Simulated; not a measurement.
# MgBr2: the cell at several levels of theory

One table from this session's results is given with a row withheld; the runs are named, their logs left out.

Program: an electronic-structure code. PAW datasets, plane waves, zero pressure. No spin polarisation. The prototype was imposed, so other structures may be more stable.

**Starting point**

This is the cell as the run starts from it, not yet at rest; its lengths are not the crystal's.

Space group Fm-3m (No. 225), cubic; conventional cell a = 6.295 Å, 20.79 Å³ an atom. Around Mg lie 8 Br at 2.73 Å; around Br lie 4 Mg at 2.73 Å.

As a file:

```cif
data_structure
_symmetry_space_group_name_H-M 'Fm-3m'
_symmetry_Int_Tables_number 225
_cell_length_a 6.2951
_cell_length_b 6.2951
_cell_length_c 6.2951
_cell_angle_alpha 90.000
_cell_angle_beta 90.000
_cell_angle_gamma 90.000
_cell_volume 249.47
loop_
_atom_site_label
_atom_site_type_symbol
_atom_site_symmetry_multiplicity
_atom_site_Wyckoff_symbol
_atom_site_fract_x
_atom_site_fract_y
_atom_site_fract_z
_atom_site_occupancy
Mg1 Mg 4 a 0.00000 0.00000 0.00000 1
Br1 Br 8 c 0.25000 0.75000 0.75000 1
```

Set-up of the first run:

The input, input.yaml:

```yaml
crystal:
  lattice:
    - [0.0, 3.1475578985, 3.1475578985]
    - [3.1475578985, 0.0, 3.1475578985]
    - [3.1475578985, 3.1475578985, 0.0]
  atoms:
    - { symbol: Mg, position: [0.0, 0.0, 0.0] }
    - { symbol: Br, position: [0.25, 0.25, 0.25] }
    - { symbol: Br, position: [0.75, 0.75, 0.75] }
kpoints:
  mp_grid: { grid: [6, 6, 6] }
hamiltonian:
  xc: pbe
scf:
  occupations: { method: fermi_dirac, width: 0.02 }
relax:
  f_tol: 0.005
  cell: {}
```

The run is started by

```bash
$ dft run input.yaml --threads 2 --pin off --max-ram 2211MiB --backend cpu --events-out ev --progress --plain --runs-dir out
```

Steps of the session up to this table: Relaxation with PBE; r2SCAN: cell and atoms; Relaxation with PBEsol; LDA: cell and atoms; HSE06: cell and atoms.

One table of the session follows, with a row left open; its other results are not shown here.

```
 level  a (Å)  volume (Å³/atom)
   PBE  6.842            26.686
r2SCAN  6.803            26.233
PBEsol  6.744            25.564
   LDA  6.664            24.664
 HSE06      ?                 ?
```

Estimate the missing values for HSE06.

As computed: a (Å): 6.789; volume (Å³/atom): 26.071. In the column «a (Å)» it lies between PBEsol (6.744) and r2SCAN (6.803).

What this shows: From the start to the first minimum the volume moved by +28.4 %. LDA gives the smallest cell and PBE the largest; they differ by 8.2 % in volume, a mean of 2.7 % in length. The meshes differ: PBE 6×6×6, r2SCAN 6×6×6, PBEsol 6×6×6, LDA 6×6×6, HSE06 4×4×4.

Wall-clock times with 3 atoms in the input: PBEsol relaxation, 2.3 s; LDA relaxation, 2.3 s; PBE relaxation, 3.8 s; r2SCAN relaxation, 5.3 s; HSE06 relaxation, 18 s. They ran on 2 threads of Arm Neoverse V2. The times give a sense of scale, and aren't a controlled comparison. The hosts were shared with other jobs. The program was a development build.
